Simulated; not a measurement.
The calculation used DFT PBE, scalar-relativistic, plane waves, PAW. All cells share a 420 eV cutoff and Γ-centred k meshes spaced at most about 0.3 Å⁻¹ (about 0.25 or finer for metals, 2π included). No spin polarisation.

Temperature and zero-point effects are left out.

Two relaxed structures of TiAl3:

A.

```xyz
4
Lattice="2.9991 0.0000 0.0000 0.0000 3.9415 0.0000 0.0000 0.0000 5.5306" Properties=species:S:1:pos:R:3 pbc="T T T"
Ti    0.0000    0.0000    0.0000
Al    0.0000    0.0000    2.7653
Al    1.4996    1.9707    4.1847
Al    1.4996    1.9707    1.3459
```

B.

```xyz
16
Lattice="5.6307 0.0000 0.0000 -2.8153 4.8763 0.0000 0.0000 0.0000 9.2151" Properties=species:S:1:pos:R:3 pbc="T T T"
Ti    0.0000    3.2509    2.3038
Ti    0.0000    0.0000    0.0000
Ti    0.0000    0.0000    4.6076
Ti    2.8153    1.6254    6.9113
Al    1.4077    2.4382    4.6076
Al    1.4086    4.0641    6.9113
Al    2.8153    0.0000    0.0000
Al   -1.4086    4.0641    6.9113
Al    2.8153    0.0000    4.6076
Al    2.8153    3.2519    2.3038
Al   -1.4077    2.4382    0.0000
Al   -1.4077    2.4382    4.6076
Al    1.4077    2.4382    0.0000
Al    4.2239    0.8122    2.3038
Al    1.4068    0.8122    2.3038
Al    0.0000    1.6244    6.9113
```

Problem. Which form is favoured at zero pressure, and by what margin per atom?

Solution. B is lower, by 85 meV/atom. A has Ti and Al ordered on fcc sites, space group Pmmm (No. 47), 16.3 Å³/atom and no gap on its mesh; B has Ti and Al ordered on dhcp sites, space group P6_3/mmc (No. 194), 15.8 Å³/atom and no gap. The denser one is the lower, and pressure would at first widen the difference. In A, around Ti lie 10 Al at 2.77–2.82 Å and 2 Ti at 3.00 Å; Al on a site of symmetry mmm is surrounded by 2 Ti at 2.77 Å and 10 Al at 2.85–3.00 Å; around Al on a site of symmetry mm2 lie 8 Al at 2.69–3.00 Å and 4 Ti at 2.82 Å. In B, Ti on a site of symmetry -6m2 has 12 Al at 2.82 Å; around Ti on a site of symmetry -3m lie 12 Al at 2.82 Å; around Al on a site of symmetry 2/m lie 8 Al at 2.82 Å and 4 Ti at 2.82 Å; 1 more site not described. Both come from invented guesses. The lowest form computed isn't among them: it has Ti and Al ordered on fcc sites, space group I4/mmm (No. 139), 15.8 Å³/atom and lies 66 meV/atom below the best shown.

Cells relaxed within their symmetry can be saddle points. Some candidate types were left out of the draw beforehand, so a known form may be missing.
